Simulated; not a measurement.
**NaScSe2 in the NaFeO2-type structure**

Method: PBE, scalar-relativistic; no spin polarisation; PAW, 420 eV, Γ-centred 10×10×10 mesh, 0.05 eV Gaussian smearing. The datasets are the program's generated set soft_2.

```
Na Sc Se
1.0
     1.97034    1.13758    6.96171
    -1.97034    1.13758    6.96171
     0.00000   -2.27516    6.96171
Na Sc Se
1 1 2
Direct
  0.50000 0.50000 0.50000
  0.00000 0.00000 0.00000
  0.26069 0.26069 0.26069
  0.73931 0.73931 0.73931
```

The compound is reported in the structure type of the start.

The geometry was relaxed with PBE and stays fixed; the gap of the first row includes a band path, the others are on their meshes. A negative pressure means that the level wants a smaller cell.

```tsv
level	k-mesh	gap (eV)	P (GPa)	rough cost (core-min)
PBE	10×10×10	1.29	0.0	–
PBE with spin–orbit coupling	10×10×10	1.15	0.0	3
r²SCAN	10×10×10, 500 eV	1.67	-0.9	1
HSE06	6×6×6	2.23	-0.9	4
PBEsol	10×10×10	1.23	-2.2	0.3
```

Task: And under LDA (10×10×10): gap, pressure?

Result: Gap 1.17 eV, pressure -4.3 GPa; cost about 19 core-seconds.

**Reading the ladder.**

To first order a pressure P at this geometry moves the equilibrium volume by ΔV/V ≈ P/B0, with B0 = 43 GPa from PBE's equation of state: r²SCAN −0.87/42.6 = −2.0 %, about 22.9 Å³/atom; PBEsol −2.23/42.6 = −5.2 %, about 22.2 Å³/atom; LDA −4.26/42.6 = −10.0 %, about 21.1 Å³/atom; HSE06 −0.88/42.6 = −2.1 %, about 22.9 Å³/atom (from 23.41). These are estimates, not relaxations, and those over 6 % overshoot where the cell shrinks, since it stiffens.

The pressures rise from LDA over PBEsol to PBE. The gradient terms favour an uneven density and so weaken the binding; PBEsol's are smaller than PBE's, and LDA has none.

Spin–orbit coupling narrows the gap on the mesh by 0.14 eV: it mixes and splits the levels near the band edges, and the outer parts move into the gap.

HSE06 widens the gap from 1.29 to 2.23 eV (meshes differ): its quarter of short-range exact exchange removes part of the self-interaction that holds occupied states too high in PBE.

Kohn–Sham gaps of semilocal functionals lie under measured ones, often by a third or more.

The hybrid's mesh is coarser. The hybrid's pressure is less tightly converged. Pressures are a third of the stress tensor's trace; costs are rough, on shared cores (Arm Neoverse V2).
